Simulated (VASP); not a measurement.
# Ni: convergence, elastic tensor

Ni, P6_3/mmc (no. 194), 2 atoms in the cell. PBEsol, elastic tensor by finite differences; PAW potentials Ni (PBE set). VASP 6.6.1.

Wanted: bulk modulus within 3 %; shear modulus within 6 %; lowest eigenvalue of the elastic tensor within 10 %.

Geometry: relaxed with this functional.

POSCAR:
```
Ni
1.0
    2.4452549496      0.0000000000      0.0000000000
   -1.2226274748      2.1176529051      0.0000000000
    0.0000000000      0.0000000000      4.0191603015
Ni
2
Direct
    0.6666666667      0.3333333333      0.7500000000
    0.3333333333      0.6666666667      0.2500000000
```

On the elastic constants: by a convention, VASP's IBRION = 6 tables leave the cell's pressure out of the nine constants of the upper-left block (C11, C12, …, C33), while the moduli follow from the slopes of stress against strain, which include it. A cell that was relaxed at other settings is under some stress, which a low cutoff or a coarse mesh can make large. So each run's own pressure, from the first "in kB" line of its OUTCAR, was added to those nine before the moduli below were worked out. For the runs in the tables it lies between −5.1 and 0.03 GPa (negative under tension).

## Plane-wave cutoff (eV)

| Plane-wave cutoff (eV) | Bulk modulus (GPa) | Shear modulus (GPa) | Lowest eigenvalue of the elastic tensor (GPa) |
|---|---|---|---|
| 270 | 273.7 | 119 | 95.1 |
| 320 | 223.9 | 86.85 | 63.62 |
| 400 | 226.5 | 88.6 | 65.54 |
| 490 | 226.7 | 87.63 | 64.71 |
| 590 (reference) | 225.6 | 87.06 | 64.1 |

Chosen: 320, the loosest value from which every tighter one stays within half of the tolerance.

## All choices together

| Input | Bulk modulus (GPa) | Shear modulus (GPa) | Lowest eigenvalue of the elastic tensor (GPa) |
|---|---|---|---|
| program defaults, k mesh 6x6x4 (naive) | 271.7 | 119.5 | 84 |
| chosen settings | 223.9 | 86.85 | 63.62 |
| reference settings throughout | 225.6 | 87.06 | 64.1 |

The chosen settings stay within the tolerance of the reference run, but the reference itself isn't shown to be converged in: k mesh, Smearing width (eV).

## The input

INCAR:
```
PREC = Accurate ; ENCUT = 320
EDIFF = 1E-7 ; ISMEAR = 1
SIGMA = 0.2 ; LREAL = False
LASPH = True ; ALGO = Normal
NELM = 120 ; LWAVE = False
LCHARG = False ; GGA = PS
ISPIN = 2 ; MAGMOM = 1 1
LORBIT = 11 ; LMAXMIX = 4
IBRION = 6 ; NFREE = 2
POTIM = 0.015 ; NSW = 1
ISIF = 3 ; KPAR = 2
```

KPOINTS:
```
Automatic mesh
0
Gamma
  24 24 12
  0 0 0
```

Commands:
```
cat potpaw_PBE.64/Ni/POTCAR > POTCAR
mpirun -np 2 vasp_std > vasp.out
```

Limits: the smearing width of 0.2 eV wasn't varied; the cell was relaxed beforehand at a higher cutoff and on a dense mesh; whether these settings would do for relaxing it wasn't tried.

The chosen input took VASP 6.6.1 856 s on 2 cores (AMD EPYC 9R45 (Zen 5)), a shared host.

## An input that fails: IBRION = 8, for which VASP prints no elastic tensor

It runs to its end, but its output holds no elastic tensor.

Changes against the starting input:
```
- IBRION = 6
+ IBRION = 8
```
